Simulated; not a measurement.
# Structures of Sn3As2: which is lowest?

Plane-wave DFT with scalar-relativistic PAW potentials, cutoff 420 eV, Γ-centred meshes chosen by cell and gap, Gaussian smearing with energies taken to zero width. Every cell was relaxed (cell and atoms) in a run of its own, within the symmetry of its start. Functional: PBE.

Relaxed structures (starts from databases or built by putting these elements on another compound's sites):
A. R-3c, 10 atoms in the computed cell, a = 7.677 Å, c = 16.812 Å; sites (symmetry × multiplicity) Sn .2 × 18, As 3. × 12; start: built
B. Pn-3m, 10 atoms in the computed cell, a = 6.806 Å; sites (symmetry × multiplicity) Sn -42.m × 6, As .-3m × 4; start: built
C. P-3m1, 5 atoms in the computed cell, a = 4.999 Å, c = 6.311 Å; sites (symmetry × multiplicity) Sn -3m. × 1 + 3m. × 2, As 3m. × 2; start: built

Rank them by energy. Could pressure change the order?

```csv
structure,group,E − E(lowest) (meV/atom),V (Å³/atom),gap on mesh (eV)
C,P-3m1,0.0,27.31,0.00
A,R-3c,54,28.60,0.00
B,Pn-3m,91,31.53,0.00
```

C is lowest, 54 meV/atom under A. The lowest is also the densest of these, so pressure wouldn't bring one of the others in at first order. Other structures may lie lower than all of these, and vibrations aren't counted.

Run times: 3 timed runs behind this (PBE cell relaxation; inputs of 5 to 10 atoms) took 2.1 to 5.1 min of wall time each, on one thread of Arm Neoverse V2 or Intel Xeon Platinum 8259CL (Skylake/Cascade Lake). The hosts were shared with other jobs. The program was a development build.
